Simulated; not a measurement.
# PaAs (rocksalt): other levels of theory at one geometry

An exercise on one series of results from a longer session: the logs are not shown, and one member is left open.

Method: DFT at several levels, plane waves, PAW.

2 further runs of the same task are left out: 2 that didn't finish.

**The starting structure**

The structure is cubic, space group Fm-3m (No. 225). The conventional cell has a = 5.789 Å, b = 5.789 Å, c = 5.789 Å, α = 90.00°, β = 90.00°, γ = 90.00°. Around Pa (site symmetry m-3m) lie 6 As at 2.89 Å. As (site symmetry m-3m) is surrounded by 6 Pa at 2.89 Å.

Structure file:

```cif
data_structure
_symmetry_space_group_name_H-M 'P 1'
_symmetry_Int_Tables_number 1
_cell_length_a 4.0935
_cell_length_b 4.0935
_cell_length_c 4.0935
_cell_angle_alpha 60.000
_cell_angle_beta 60.000
_cell_angle_gamma 60.000
_cell_volume 48.50
loop_
_atom_site_label
_atom_site_type_symbol
_atom_site_fract_x
_atom_site_fract_y
_atom_site_fract_z
_atom_site_occupancy
Pa1 Pa 0.50000 0.50000 0.50000 1
As1 As 0.00000 0.00000 0.00000 1
```

An earlier run at PBE left this cell at 24.252 Å³/atom and 0.00 GPa (10×10×10 mesh), no gap, no moment left.

Levels to run: PBE+SOC, moments along [001]; r²SCAN; PBEsol; LDA. Hardware: 2 threads of Arm Neoverse V1, shared host.

Set-up of the first run:

input.yaml reads:

```yaml
crystal:
  lattice:
    - [0.0, 2.8945759431, 2.8945759431]
    - [2.8945759431, 0.0, 2.8945759431]
    - [2.8945759431, 2.8945759431, 0.0]
  atoms:
    - { symbol: Pa, position: [0.5, 0.5, 0.5], spin: 2.0, spin_axis: [0.0, 0.0, 1.0] }
    - { symbol: As, position: [0.0, 0.0, 0.0] }
basis:
  ecutwfc: 420
  ecutrho_ratio: 4
kpoints:
  mp_grid: { grid: [10, 10, 10] }
hamiltonian:
  xc: pbe
scf:
  occupations: { method: gaussian, width: 0.05 }
output:
  forces: true
  stress: true
  eigenvalues: true
  populations: true
  hubbard: { sites: [{ species: Pa, l: f }] }
  dos: { projected: true, de: 0.02 }
  write_density: true
  write_potential: true
  elf: true
  volumetric_format: npy
magnetization:
  noncollinear: true
  spin_orbit: true
```

Command:

```console
$ dft run input.yaml --threads 2 --pin off --max-ram 3072MiB --backend cpu --events-out ev --progress --plain --runs-dir out
```

Steps of the session up to this table: PBE+SOC, moments along [001]; r²SCAN; PBEsol; LDA.

One of the session's tables, all rows but one given; the rest of the session is left out.

| level | pressure (GPa) |
| --- | --- |
| PBE | 0.0 |
| LDA | -6.1 |
| PBEsol | -4.2 |
| PBE+SOC, moments along [001] | ? |
| r²SCAN | -0.5 |

Estimate the missing values for PBE+SOC, moments along [001].

**Answer.** pressure (GPa): 0.1. In the column «pressure (GPa)» it is the highest.

Total energies of different levels have different zeros and can't be compared.

Limits of these values: Warnings in the runs' records: seeded moment not kept, stress scf threshold loose, stability check not made.
